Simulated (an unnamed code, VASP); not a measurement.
## One calculation of InSe, two programs

Contents of INCAR:

```
SYSTEM = InSe
PREC = Accurate
ENCUT = 600
EDIFF = 1E-6
ISMEAR = 0
SIGMA = 0.1
LREAL = .FALSE.
LASPH = .TRUE.
NELM = 80
ALGO = Normal
ISIF = 3
LWAVE = .FALSE.
LCHARG = .FALSE.
GGA = PE
IBRION = 2
NSW = 90
EDIFFG = -0.04
```

Contents of KPOINTS:

```
regular mesh
0
G
  4 4 4
  0 0 0
```

The input POSCAR:

```
InSe
1.0
    0.0000000000      3.9176799400      3.9176799400
    3.9176799400      0.0000000000      3.9176799400
    3.9176799400      3.9176799400      0.0000000000
In Se
2 2
Direct
    0.7500000000      0.7500000000      0.7500000000
    0.5000000000      0.5000000000      0.5000000000
    0.2500000000      0.2500000000      0.2500000000
    0.0000000000      0.0000000000      0.0000000000
```

Input for the unnamed code:

```yaml
crystal:
  lattice:
    - [0.0, 3.91767994, 3.91767994]
    - [3.91767994, 0.0, 3.91767994]
    - [3.91767994, 3.91767994, 0.0]
  atoms:
    - { symbol: In, position: [0.75, 0.75, 0.75] }
    - { symbol: In, position: [0.5, 0.5, 0.5] }
    - { symbol: Se, position: [0.25, 0.25, 0.25] }
    - { symbol: Se, position: [0.0, 0.0, 0.0] }
basis:
  ecutwfc: 420
kpoints:
  mp_grid: { grid: [4, 4, 4] }
hamiltonian:
  xc: pbe
scf:
  occupations: { method: gaussian, width: 0.1 }
  lower_state_search: "off"
output:
  forces: true
  stress: true
  eigenvalues: true
relax:
  adjacent_minimum: "off"
  f_tol: 0.04
  max_steps: 70
  cell: { stress_tol: 0.4 }
```

Alike in both runs: task relaxation of cell and atoms; functional PBE; k mesh 4 × 4 × 4; occupations gaussian, width 0.1 eV; no spin polarisation.

|  | VASP | unnamed code |
| --- | --- | --- |
| version | VASP 6.6.1 | unnamed code |
| potentials or method | VASP PAW PBE potentials, release 64 (In_d, Se) | scalar-relativistic, plane waves, PAW |
| plane-wave cutoff (eV) | 600 | 420 |
| valence electrons in the cell | 38 | 58 |

|  | VASP | unnamed code | unnamed code less VASP |
| --- | --- | --- | --- |
| gap on the k mesh at the Fermi level, each at its own relaxed structure (eV) | none | none | - |
| relaxed volume (Å³/atom) | 25.36 | 25.29 | -0.068 |
| relaxed cell length with the largest relative difference (Å) | 5.235 | 5.230 | -0.0047 |
| energy change over the relaxation (meV/atom) | -82 | -82 | -0.5 |

A gap of «none» marks a metal or a gap that the smearing closes. The two sets of potentials don't hold the same shells in valence.

Caveats: the volume moved by over 15 % (VASP).

Cost of the runs:

|  | unnamed code | VASP |
| --- | --- | --- |
| wall time | 13 s | not given |
| run on | 1 thread | 1 core |
| processor | Intel Xeon Platinum 8259CL (Skylake/Cascade Lake) | Intel Xeon Platinum 8488C (Sapphire Rapids) |
| launch command | `dft run input.yaml --threads 1 --pin off --max-ram 2560MiB --backend cpu --events-out ev --progress --plain --runs-dir out` | `mpirun -np 1 vasp_std > vasp.out` |

Each run was timed once on a host shared with other jobs, which can slow it. The unnamed code's time covers its whole relaxation, of 5 steps. The unnamed code was a development build. These times show the scale of the cost.
